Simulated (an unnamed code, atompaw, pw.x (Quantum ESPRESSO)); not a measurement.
What a changed setting does to a pw.x run (sc Te)

Potential: PAW, atompaw 4.2.0.5, PBE; core [Kr], reference 4d10 5s2 5p4; waves: 5s (bound): rc 1.90 bohr; 5s channel at -0.2 Ry: rc 1.90 bohr; 5p (bound): rc 2.70 bohr; 5p channel at 3.25 Ry: rc 2.70 bohr; 4d (bound): rc 1.40 bohr; 4d channel at 0.85 Ry: rc 1.40 bohr; 4f channel at 0.15 Ry: rc 2.70 bohr; 4f channel at 2.55 Ry: rc 2.10 bohr; local part: troulliermartins scheme with l = 4 at 1 Ry, radius 2.55 bohr; core correction: smooth core density matched at 2.45 bohr; augmentation: besselshape compensation charge, radius 2.05 bohr; PAW radius 2.70 bohr; waves and projectors: custom rrkj gramschmidtortho.

The reference run (k-mesh 10³, cutoffs 170/900 Ry, Fermi–Dirac 0.01 Ry, mixing_beta 0.4, conv_thr 1e-9, no spin) gives -0.25 GPa at 32.928 Å³/atom, where all-electron LAPW gives -0.11 GPa. This run, with its own iteration cap, changes k-mesh points per axis to 1, a wrong or extreme entry chosen on purpose.

```
&control
  calculation='scf', prefix='x', pseudo_dir='./', outdir='./tmp', tstress=.true., disk_io='none'
/
&system
  ibrav=0, nat=1, ntyp=1, ecutwfc=170, ecutrho=900, nbnd=16,
  occupations='smearing', smearing='fd', degauss=0.01
/
&electrons
  conv_thr=1e-09, mixing_beta=0.4, electron_maxstep=70
/
ATOMIC_SPECIES
Te 1.0 Te.UPF
CELL_PARAMETERS angstrom
  3.20519988 0.00000000 0.00000000
  0.00000000 3.20519988 0.00000000
  0.00000000 0.00000000 3.20519988
ATOMIC_POSITIONS crystal
Te 0.0000 0.0000 0.0000
K_POINTS automatic
1 1 1 0 0 0
```

```bash
pw.x < Te.scf.in > Te.scf.out
```

Q: How does the run end?

A: It converges in 13 iterations; the free energy moves by +10.75 eV/atom and the pressure by +50.90 GPa. The result is not a property of the crystal.

```
Message from routine setup:
     using ibrav=0 with symmetry is DISCOURAGED, use correct ibrav instead
     lattice parameter (alat)  =       6.0569  a.u.
     unit-cell volume          =     222.2092 (a.u.)^3
     number of electrons       =        16.00
     number of Kohn-Sham states=           16
     kinetic-energy cutoff     =     170.0000  Ry
     charge density cutoff     =     900.0000  Ry
     scf convergence threshold =      1.0E-09
     Exchange-correlation= SLA PW PBX PBC
     number of k points=     1  Fermi-Dirac smearing, width (Ry)=  0.0100
     iteration #  1     ecut=   170.00 Ry     beta= 0.40
     total energy              =    -511.41171474 Ry
     estimated scf accuracy    <       0.02424775 Ry
     iteration #  2     ecut=   170.00 Ry     beta= 0.40
     total energy              =    -511.41780525 Ry
     estimated scf accuracy    <       0.00847023 Ry
     iteration #  3     ecut=   170.00 Ry     beta= 0.40
     total energy              =    -511.41850949 Ry
     estimated scf accuracy    <       0.00021375 Ry
     iteration #  4     ecut=   170.00 Ry     beta= 0.40
     total energy              =    -511.41871540 Ry
     estimated scf accuracy    <       0.00010120 Ry
     iteration #  5     ecut=   170.00 Ry     beta= 0.40
     total energy              =    -511.41863947 Ry
     estimated scf accuracy    <       0.00017360 Ry
     iteration #  6     ecut=   170.00 Ry     beta= 0.40
     total energy              =    -511.41864462 Ry
     estimated scf accuracy    <       0.00000782 Ry
     iteration #  7     ecut=   170.00 Ry     beta= 0.40
     total energy              =    -511.41865209 Ry
     estimated scf accuracy    <       0.00000198 Ry
     iteration #  8     ecut=   170.00 Ry     beta= 0.40
     total energy              =    -511.41865375 Ry
     estimated scf accuracy    <       0.00000003 Ry
     iteration #  9     ecut=   170.00 Ry     beta= 0.40
     total energy              =    -511.41865163 Ry
     estimated scf accuracy    <       0.00000740 Ry
     iteration # 10     ecut=   170.00 Ry     beta= 0.40
     total energy              =    -511.41865255 Ry
     estimated scf accuracy    <       0.00000005 Ry
     iteration # 11     ecut=   170.00 Ry     beta= 0.40
     total energy              =    -511.41865255 Ry
     estimated scf accuracy    <       0.00000004 Ry
     iteration # 12     ecut=   170.00 Ry     beta= 0.40
     total energy              =    -511.41865254 Ry
     estimated scf accuracy    <       0.00000002 Ry
     iteration # 13     ecut=   170.00 Ry     beta= 0.40
     the Fermi energy is    11.2526 ev
!    total energy              =    -511.41865255 Ry
     estimated scf accuracy    <          1.9E-10 Ry
     smearing contrib. (-TS)   =      -0.03819085 Ry
     convergence has been achieved in  13 iterations
          total   stress  (Ry/bohr**3)                   (kbar)     P=      506.54
     Message from routine punch:
     Nothing written, as per user request (disk_io='none')
```

The run took about 61 s on one core of a shared host (Intel(R) Xeon(R) Platinum 8488C, 192 threads, 744 GiB, load 92).

The version of Quantum ESPRESSO was 7.5.
